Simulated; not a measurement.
An input:

```yaml
crystal:
  lattice:
    - [-1.7705979115, 1.7705979115, 1.7705979115]
    - [1.7705979115, -1.7705979115, 1.7705979115]
    - [1.7705979115, 1.7705979115, -1.7705979115]
  atoms:
    - { symbol: Cd, position: [0.0, 0.0, 0.0] }
hamiltonian:
  xc: pbesol
  pseudopotentials:
    kind: paw
    paw:
      Cd: "pseudopotentials/Cd.paw"
basis:
  ecutwfc: 420
  fft_grid_basis: typed
kpoints:
  mp_grid: { grid: [14, 14, 14], shift: [0, 0, 0] }
magnetization:
  spin_polarized: false
scf:
  occupations: { method: fermi_dirac, width: 0.1 }
  lower_state_search: "off"
output:
  stress: true
```

and its output:

```
Warning: the record states the generating functional pbe (its physics header spells it `PBE`), which answers neither for hamiltonian.xc's functional nor for the pbesol family's — results may be inconsistent (PPs are generated against a specific XC)
Engine: dft, aarch64-unknown-linux-gnu
Pseudopotentials: kind: paw
Pseudopotential: Cd, paw, valence charge 20, recommended cutoff 420 eV (normal) 
Functional definition: PBEsol
  exchange = pbesol_x
  correlation = pbesol_c
Crystal: 1 atoms, lattice volume = 22.203 Å³
Basis set: ecut = 420 eV, 429 PW (Γ)
Bands: 14, of which v1, the nominal top of the filled ones, is band 10 counted from 1 (9 counted from 0)
Symmetry: 48 space group operations
Space group: Im-3m (ITA 229), of the structure as read, at distance tolerance 2.8e-5 Å
k-points: 104 of 2744
Non-local potential: Cd, projectors of the file, l = 0: 3, l = 1: 2, l = 2: 2, l = 3: 1
PAW form: soft (Blöchl's): semilocal exchange-correlation on the pseudo side does not see the compensation charge
PAW frozen core: Cd, regenerated for the run's functional, and the local potential with it (the file was generated under x = pbe(κ = 0.804, μ = 0.2195149727645171), c = pbe(β = 0.06672455060314922))
PAW one-centre angular grid: Cd, 590 points (default); XC on 64 Gauss nodes
Initial density: superposition of atomic densities (neutral atoms: chi_scale 0, normalization atom), corrected by the library's trained network
Initial wavefunctions: pseudopotential atomic-orbital guess
Functional: x = pbesol(κ = 0.804, μ = 0.12345679012345678), c = pbesol(β = 0.046)
SCF iter   1: F=—  HF=-8183.985876 eV  |F-HF|=—  |Δ(HF+E_count)|=         —  Δρ=5.42e-3  dr2=5.23e-3  ethr=1.77e-3  ⟨swp⟩=5.0  Hψ=7322  notcnv=0
SCF iter   2: F=—  HF=-8183.984365 eV  |F-HF|=—  |Δ(HF+E_count)|=   1.51e-3  Δρ=1.56e-3  dr2=5.00e-4  ethr=2.62e-5  ⟨swp⟩=2.2  Hψ=3110  notcnv=0
SCF iter   3: F=—  HF=-8183.984203 eV  |F-HF|=—  |Δ(HF+E_count)|=   1.61e-4  Δρ=5.04e-4  dr2=3.28e-5  ethr=2.50e-6  ⟨swp⟩=2.0  Hψ=1936  notcnv=0
SCF iter   4: F=—  HF=-8183.984167 eV  |F-HF|=—  |Δ(HF+E_count)|=   3.58e-5  Δρ=7.19e-5  dr2=5.97e-7  ethr=1.64e-7  ⟨swp⟩=2.4  Hψ=2255  notcnv=0
iter 5 did not close the SCF: its close was put off for the readings that it lacked (scf_convergence_deferred on its scf_iter line)
SCF iter   5: F=-8183.984167 eV  HF=-8183.984167 eV  |F-HF|=6.82e-9  |Δ(HF+E_count)|=   4.22e-9  Δρ=1.24e-5  dr2=3.63e-8  ethr=2.99e-9  ⟨swp⟩=2.0  Hψ=2393  notcnv=0
SCF iter   6: F=-8183.984167 eV  HF=-8183.984167 eV  |F-HF|=2.39e-10  |Δ(HF+E_count)|=  5.48e-10  Δρ=2.53e-6  dr2=8.65e-10  ethr=1.81e-10  ⟨swp⟩=2.0  Hψ=4385  notcnv=0
SCF 1 converged in 6 iterations: F = -8183.984167 eV  dr2 = 8.65e-10
SCF converged after 6 iterations
Free energy (F): -8183.984167 eV
Harris-Foulkes:  -8183.984167 eV  (|F-HF|=2.39e-10)
Internal energy: -8183.970125 eV  (E = F + TS)
E sigma→0 (E₀):  -8183.977146 eV
Entropy (-TS):   -0.014043 eV (-14.043 meV/atom)
Fermi energy:    13.972779 eV
--- Per-component energies (eV) ---
  E_band       = -404.722880
  E_kinetic    = 504.740327
  E_local      = -2967.149758  (includes V_loc(G=0)·N_el)
  E_nonlocal   = 35.321732
  E_hartree    = 1390.909297
  E_xc         = -175.616651
  E_vxc        = -221.247027  (∫ρ·V_xc dr)
  E_paw        = -4012.857419  (= ΣΔE_a)
  E_vpaw       = -538.207876  (= ΣTr[D̂ρ^β])
  E_aug_tail   = 0.000012  (compensation charges beyond the density's cutoff)
  E_ewald      = -2959.659624
  E_core_change = 0.341960  (= ΣΔE_core)
  E_smearing   = -0.014043  (= −TS)
  E_closure    = -0.000000  (closes the sum)
  Σ components = -8183.984167   (vs F -8183.984167, Δ=0.00e0)
--- Stress (GPa, compression-positive) ---
       -1.872876       0.000000       0.000000
        0.000000      -1.872876      -0.000000
        0.000000      -0.000000      -1.872876
  P = ⅓ Tr σ = -1.8729 GPa (-18.729 kbar)
```

Cost: the PBEsol equation of state behind this needed 0.84 s of wall time on 2 threads of Arm Neoverse V2. The host was shared with other jobs. The program was a development build.
